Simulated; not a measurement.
Method: DFT PBE, scalar-relativistic, plane waves, PAW. Settings: cutoff 420 eV, Γ-centred meshes spaced at most about 0.3 Å⁻¹, and about 0.25 Å⁻¹ or finer for metals (2π included), Gaussian smearing. No spin polarisation.

Temperature and zero-point effects are left out.

Compare these two cells of Ge5Pd, each relaxed at this level.

A.

```cif
data_structure
_symmetry_space_group_name_H-M 'F-43m'
_symmetry_Int_Tables_number 216
_cell_length_a 7.7641
_cell_length_b 7.7641
_cell_length_c 7.7641
_cell_angle_alpha 90.000
_cell_angle_beta 90.000
_cell_angle_gamma 90.000
_cell_volume 468.02
loop_
_atom_site_label
_atom_site_type_symbol
_atom_site_symmetry_multiplicity
_atom_site_Wyckoff_symbol
_atom_site_fract_x
_atom_site_fract_y
_atom_site_fract_z
_atom_site_occupancy
Ge1 Ge 16 e 0.62514 0.12514 0.12514 1
Ge2 Ge 4 c 0.25000 0.25000 0.25000 1
Pd1 Pd 4 a 0.00000 0.00000 0.00000 1
```

B.

```cif
data_structure
_symmetry_space_group_name_H-M 'P-6m2'
_symmetry_Int_Tables_number 187
_cell_length_a 3.0235
_cell_length_b 3.0235
_cell_length_c 13.9946
_cell_angle_alpha 90.000
_cell_angle_beta 90.000
_cell_angle_gamma 120.000
_cell_volume 110.80
loop_
_atom_site_label
_atom_site_type_symbol
_atom_site_symmetry_multiplicity
_atom_site_Wyckoff_symbol
_atom_site_fract_x
_atom_site_fract_y
_atom_site_fract_z
_atom_site_occupancy
Ge1 Ge 2 i 0.66667 0.33333 0.85422 1
Ge2 Ge 2 g 0.00000 0.00000 0.67679 1
Ge3 Ge 1 f 0.66667 0.33333 0.50000 1
Pd1 Pd 1 a 0.00000 0.00000 0.00000 1
```

Question: Which is lower in energy, and by how much?

Answer: B is lower, by 241 meV/atom. A has space group F-43m (No. 216), 19.5 Å³/atom and no gap on its mesh; B has Ge and Pd ordered on hcp sites, space group P-6m2 (No. 187), 18.5 Å³/atom and no gap. Counting Ge atoms around Pd (those within 1.25 times the shortest such distance or 1.15 times the sum of covalent radii; the shortest distance is added where it is long for a bond), A has Pd 16 from 3.2 Å and B has Pd 6. The denser one is the lower, and pressure would at first widen the difference. Even the lower one lies +0.14 eV/atom against the reference forms of the elements (uncorrected), so neither is stable at this level. In A, around Ge on a site of symmetry 3m lie 6 Ge at 2.74–2.75 Å, 3 Pd at 3.22 Å and 3 Ge at 3.22 Å; Ge on a site of symmetry -43m is surrounded by 12 Ge at 3.22 Å and 4 Pd at 3.36 Å; around Pd lie 16 Ge at 3.22–3.36 Å. In B, Ge on a site of symmetry 3m is surrounded by 3 Pd at 2.69 Å and 9 Ge at 3.02–3.04 Å; Ge on a second site of symmetry 3m has 12 Ge at 3.02–3.04 Å; around Pd lie 6 Ge at 2.69 Å and 6 Pd at 3.02 Å; 1 more site not described. Both come from invented guesses. The lowest form computed isn't among them: it has space group P6/mmm (No. 191), 18.2 Å³/atom and lies 66 meV/atom below the best shown.

Cells relaxed within their symmetry can be saddle points. Some structure types and database cells were kept out of the candidates from the start, so a known form may be missing.
